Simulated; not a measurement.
4 guesses for VAs2 and where they end

Theory: DFT PBE, scalar-relativistic, plane waves, PAW. All cells share a 420 eV cutoff and Γ-centred k meshes spaced at most about 0.3 Å⁻¹ (about 0.25 or finer for metals, 2π included). Collinear spin in cells that started with moments and kept them past the coarse steps, no spin elsewhere.

Each guess was relaxed in cell and atoms at zero pressure, within the symmetry of its start. All energies are static (0 K, no zero-point motion). Coordination counts As atoms around V (those within 1.25 times the shortest such distance or 1.15 times the sum of covalent radii).

```tsv
guess	made from	start group	V start (Å³/atom)	end group	V end (Å³/atom)	coordination at the end	gap on mesh (eV)	largest moment (μB)	E over the lowest end (meV/atom)
1	Fe2Si type	P4/mmm	17.7	P4/mmm	16.0	V 8	0	-	121
2	BaAu2 type	P6/mmm	21.9	?	?	?	?	?	?
3	PbCl2 type	P4_2/mnm	23.4	P4_2/mnm (rutile)	19.6	V 6	0	-	34
4	Ga2Cu type	P4/mmm	19.3	P4/mmm	17.5	V 8	0	0.4	0
```

Guess 2 as it starts:

```
CELL_PARAMETERS angstrom
4.45372 0.00000 0.00000
-2.22686 3.85703 0.00000
0.00000 0.00000 3.81866
ATOMIC_POSITIONS crystal
V 0.00000 0.00000 0.00000
As 0.33333 0.66667 0.50000
As 0.66667 0.33333 0.50000
```

Question: Fill in the missing row: what does this guess relax into, and where does it rank?

Answer: It ends in space group P6/mmm (No. 191), with a = 4.687 Å, c = 2.655 Å, 16.8 Å³/atom and no gap, with moments up to 1.1 μB. It lies 0.54 eV/atom over the lowest end, above guess 1 and so the highest of the set. Counting As atoms around V, this end has V 12 and the lowest (guess 4) has V 8. The lowest (guess 4) holds As–As pairs (shortest 2.57 Å); in this end the shortest As–As distance is 2.66 Å, near bonding range too.

```cif
data_structure
_symmetry_space_group_name_H-M 'P6/mmm'
_symmetry_Int_Tables_number 191
_cell_length_a 4.6869
_cell_length_b 4.6869
_cell_length_c 2.6553
_cell_angle_alpha 90.000
_cell_angle_beta 90.000
_cell_angle_gamma 120.000
_cell_volume 50.52
loop_
_atom_site_label
_atom_site_type_symbol
_atom_site_symmetry_multiplicity
_atom_site_Wyckoff_symbol
_atom_site_fract_x
_atom_site_fract_y
_atom_site_fract_z
_atom_site_occupancy
V1 V 1 a 0.00000 0.00000 0.00000 1
As1 As 2 d 0.33333 0.66667 0.50000 1
```

Energies over the elements count from the elements' standard structures at the same level, with no fitted energy shifts.

Question: Is the lowest end bound against the elements?

Answer: Yes: its formation energy is −0.15 eV/atom. It lies below the elements, which doesn't yet make it stable against other compounds or structures.

The reference form of As is held partly by dispersion forces, which this level lacks. The magnetic state reached may not be the lowest. Trial moments died out on the coarse mesh in P4_2/mnm and P4/mmm; another magnetic start might hold. Cells relaxed within their symmetry can be saddle points. A lower structure may well exist outside this small set. Some types were kept out of the candidates beforehand, so the set may lack a known form.

Wall time of the runs, where recorded: PBE single point (2 runs, 6 atoms), 33 to 34 s each; PBE cell relaxation (4 runs, 3 to 6 atoms), 2.8 to 3.1 min each. They ran on one thread of Arm Neoverse V1. Launch command: `dft run input.yaml --threads 1 --pin off --max-ram 2560MiB --backend cpu --events-out ev --progress --plain --runs-dir out`. This isn't a like-for-like benchmark. The hosts were shared, so the times are rough. The program was a development build.
